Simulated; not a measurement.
KCl built on the zincblende prototype at its r2SCAN geometry, run in a PAW code at 2 levels of theory. Note: simulated data, non-magnetic, for a generated structure that need not be the stable one.

The r2SCAN input:
```yaml
crystal:
  lattice:
    - [0.0, 3.5072828382, 3.5072828382]
    - [3.5072828382, 0.0, 3.5072828382]
    - [3.5072828382, 3.5072828382, 0.0]
  atoms:
    - { symbol: K, position: [0.0, 0.0, 0.0] }
    - { symbol: Cl, position: [0.25, 0.25, 0.25] }
kpoints:
  mp_grid: { grid: [6, 6, 6] }
  band_path:
    path:
      - [0.0, 0.0, 0.0]
      - [-0.5, -0.5, 0.0]
      - [-0.375, -0.375, 0.25]
      - [-0.375, 0.0, 0.375]
      - [0.0, 0.0, 0.5]
      - [-0.5, -0.25, 0.25]
      - [0.0, 0.416667, -0.416667]
    npoints: 1
hamiltonian:
  xc: r2scan
scf:
  occupations: { method: fixed }
  n_extra_bands: 4
output:
  forces: true
  stress: true
  eigenvalues: true
```

Main results, then, where recorded, the levels near the gap in eV from the Fermi energy (columns number the bands from 0), one row a point of the path (Γ, X, U, K, L, W, X–U (0.67)):
```
Crystal: 2 atoms, lattice volume = 86.286 Å³
Symmetry: 24 space group operations
Space group: F-43m (ITA 216)
```
```
Basis set: ecut = 500 eV, 2133 PW (Γ)
k-points: 16 of 216 (time reversal used)
SCF 1 converged in 6 iterations: F = -2630.188693 eV  dr2 = 3.24e-9
Free energy (F): -2630.188693 eV
Fermi energy:    -1.647277 eV
--- Stress (GPa, compression-positive) ---
        0.005579       0.000000       0.000000
        0.000000       0.005579       0.000000
        0.000000       0.000000       0.005579
  P = ⅓ Tr σ = 0.0056 GPa (0.056 kbar)
```
```tsv
band_5	band_6	band_7	band_8	band_9	band_10
-0.039	-0.039	-0.039	5.351	10.112	10.112
-0.391	0.000	0.000	7.163	8.281	10.867
-0.290	-0.104	-0.001	7.363	8.323	10.197
-0.290	-0.104	-0.001	7.363	8.323	10.197
-0.329	-0.010	-0.010	7.792	8.095	9.649
-0.221	-0.174	-0.005	7.371	8.274	10.537
-0.343	-0.052	0.000	7.261	8.289	10.554
```

r2SCAN gives an indirect gap of 5.35 eV, from X to Γ; the least direct gap is 5.39 eV at Γ.

Question: In the first input these blocks are replaced (the band path and keys that only write files left aside):
```yaml
kpoints:
  mp_grid: { grid: [4, 4, 4] }
hamiltonian:
  xc: r2scanh
```
What comes out?

Answer:
```
Basis set: ecut = 500 eV, 2133 PW (Γ)
k-points: 8 of 64 (time reversal used)
SCF 1 stopped early in 2 iterations: F = -2630.188469 eV  dr2 = 8.20e-4
SCF 2 converged in 5 iterations: F = -2630.097122 eV  dr2 = 2.43e-8
hybrid outer 1: dexx = +5.679e-5 eV, tail = 1.05e-7 eV
SCF 3 converged in 2 iterations: F = -2630.097124 eV  dr2 = 2.21e-9
hybrid outer 2: dexx = +1.703e-9 eV, tail = 6.14e-9 eV, Δε = 2.15e-4 eV
Free energy (F): -2630.097124 eV
Fermi energy:    -2.146968 eV
--- Stress (GPa, compression-positive) ---
       -0.014187       0.000000       0.000000
        0.000000      -0.014187       0.000000
        0.000000       0.000000      -0.014187
  P = ⅓ Tr σ = -0.0142 GPa (-0.142 kbar)
```
```tsv
band_5	band_6	band_7	band_8	band_9	band_10
-0.038	-0.038	-0.038	6.034	10.971	10.971
-0.401	0.000	0.000	7.874	9.022	11.627
-0.297	-0.107	0.000	8.084	9.060	11.024
-0.297	-0.107	0.000	8.084	9.060	11.024
-0.337	-0.009	-0.009	8.507	8.809	10.449
-0.227	-0.178	-0.005	8.093	9.016	11.281
-0.351	-0.053	0.000	7.977	9.029	11.394
```
r2SCANh gives an indirect gap of 6.03 eV, from X–U (0.67 of the way from X) to Γ; the least direct gap is 6.07 eV at Γ. The mean stress, 0.0 GPa, is small, and the program warns that its thresholds are loose for a hybrid's stress.

The hybrids run on coarser meshes, which limits their stresses and small splittings of levels.

Totals of different functionals can't be compared.

The meshes of the hybrids are coarse, so their gaps aren't converged to the digits shown.

Cost: 5 timed runs behind this (inputs of 2 atoms) needed 3.2 to 38 s of wall time each (median 5.8 s), on 2 threads of Arm Neoverse V1. For example: r2SCAN single point, 5.1 s; r2SCAN relaxation, 14 s; r2SCANh single point, 38 s. Launch command: `dft run input.yaml --threads 2 --pin off --max-ram 2211MiB --backend cpu --events-out ev --progress --plain --runs-dir out`. The times give a sense of scale, and aren't a controlled comparison. The hosts were shared with other jobs. The program was a development build.
